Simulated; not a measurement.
This guess for ZnCd3S4 is about to be relaxed.

```yaml
crystal:
  lattice:
    - [-2.82879, 2.82879, 5.65757]
    - [2.82879, -2.82879, 5.65757]
    - [2.82879, 2.82879, -5.65757]
  atoms:
    - { symbol: Zn, position: [0.50000, 0.50000, 0.00000] }
    - { symbol: Cd, position: [0.75000, 0.25000, 0.50000] }
    - { symbol: Cd, position: [0.25000, 0.75000, 0.50000] }
    - { symbol: Cd, position: [0.00000, 0.00000, 0.00000] }
    - { symbol: S, position: [0.37500, 0.87500, 0.00000] }
    - { symbol: S, position: [0.87500, 0.37500, 0.00000] }
    - { symbol: S, position: [0.62500, 0.62500, 0.50000] }
    - { symbol: S, position: [0.12500, 0.12500, 0.50000] }
```

The calculation used DFT PBE, scalar-relativistic, plane waves, PAW. Cutoff 420 eV, Gaussian smearing, Γ-centred meshes. Cell and atoms relax first on a coarse mesh and then on a converged one. In between, the cell is made exact in the group found at 0.06 Å. The steps can't lower the symmetry of their start. No spin polarisation.

A guess keeps its type if space group and coordination stay and the shape of the cell changes little (axis ratios within about 15 %, angles within 6°); the volume may change.

Task: Does this structure survive the relaxation?

Result: It keeps its type. The symmetry stays I-42m (No. 121). The volume per atom grows by 7.8 %, from 22.6 to 24.4 Å³. The shortest distance goes from 2.45 Å (Cd–S and Zn–S) to 2.37 Å (Zn–S). The ratio c/a of the conventional cell changes by a factor of 1.00. Counting neighbours within 15 % of an atom's shortest distance, the start has Cd 4, S 4, Zn 4 and the end Cd 4, S 4, Zn 4.

The last run used an 8×8×8 mesh for its 8-atom cell and Gaussian smearing of 0.02 eV. A later test with randomly moved atoms came back to the same energy, though modes that don't fit the test's cell weren't probed.

Wall time of the runs with 8 atoms in the input, where recorded: PBE single point, 6.5 s; PBE cell relaxation (2 runs), 33 s to 2 min each. They ran on one thread of Intel Xeon Platinum 8488C (Sapphire Rapids). Launch command: `dft run input.yaml --threads 1 --pin off --max-ram 2560MiB --backend cpu --events-out ev --progress --plain --runs-dir out`. This isn't a like-for-like benchmark. The hosts were shared, so the times are rough. The program was a development build.
